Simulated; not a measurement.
Computed with DFT PBE, scalar-relativistic, plane waves, PAW. Cutoff 420 eV, Γ-centred meshes of about 0.25 Å⁻¹ or finer for metals and 0.3 Å⁻¹ for insulators (2π included), Gaussian smearing. No spin polarisation.

Relaxed structures of LiHf4Br2, with energies over the first row. Coordination counts Hf or Li atoms around Br (for each partner element, those within 1.25 times its shortest distance or 1.15 times the sum of covalent radii, where it is the nearest in units of that sum or under 1.3; a plus sign parts groups by distance over the sum of covalent radii).

```csv
#,form,sites,V (Å³/atom),coordination,ΔE (meV/atom)
1,P2/m,"Li 1a; Hf 2m, 2n; Br 1c, 1h",25.9,Br 4,0
2,P3m1,"Li 1a; Hf 1c, 1c, 1c, 1c; Br 1b, 1a",21.9,Br 6,203
```

A further structure, relaxed alike:

```cif
data_structure
_symmetry_space_group_name_H-M 'P-4m2'
_symmetry_Int_Tables_number 115
_cell_length_a 3.9565
_cell_length_b 3.9565
_cell_length_c 11.8654
_cell_angle_alpha 90.000
_cell_angle_beta 90.000
_cell_angle_gamma 90.000
_cell_volume 185.74
loop_
_atom_site_label
_atom_site_type_symbol
_atom_site_symmetry_multiplicity
_atom_site_Wyckoff_symbol
_atom_site_fract_x
_atom_site_fract_y
_atom_site_fract_z
_atom_site_occupancy
Li1 Li 1 b 0.50000 0.50000 0.00000 1
Hf1 Hf 2 g 0.50000 0.00000 0.69032 1
Hf2 Hf 1 c 0.50000 0.50000 0.50000 1
Hf3 Hf 1 d 0.00000 0.00000 0.50000 1
Br1 Br 2 g 0.50000 0.00000 0.13831 1
```

**Question.** Place it among the others.

**Answer.** It falls between rows 1 and 2, 98 meV/atom above row 1, with space group P-4m2 (No. 115) and 26.5 Å³/atom. Counting Hf or Li atoms around Br, this cell has Br 2+4 and row 1 has Br 4. Li has 4 Br at 2.57 Å; Hf on a site of symmetry 2mm is surrounded by 4 Hf at 3.00 Å; Hf on a site of symmetry -4m2 is surrounded by 4 Hf at 2.80 Å and 4 Hf at 3.00 Å; around Br lie 2 Li at 2.57 Å and 4 Hf at 3.46 Å; 1 more site not described.

These runs have no spin–orbit coupling, which can matter for Hf. In P2/m, P-4m2, P3m1 an odd number of electrons in the primitive cell allows no gap without spin; a larger cell or a magnetic state could open one. A magnetic state wasn't ruled out in cells without spin, among them P2/m, P-4m2, P3m1. Cells relaxed within their symmetry can be saddle points.

Cost: 3 of the runs behind this (PBE cell relaxation; inputs of 7 atoms) took 5.2 to 8.8 min of wall time each, on one thread of Arm Neoverse V2. Launch command: `dft run input.yaml --threads 1 --pin off --max-ram 2560MiB --backend cpu --events-out ev --progress --plain --runs-dir out`. The hosts were shared with other jobs. The program was a development build.
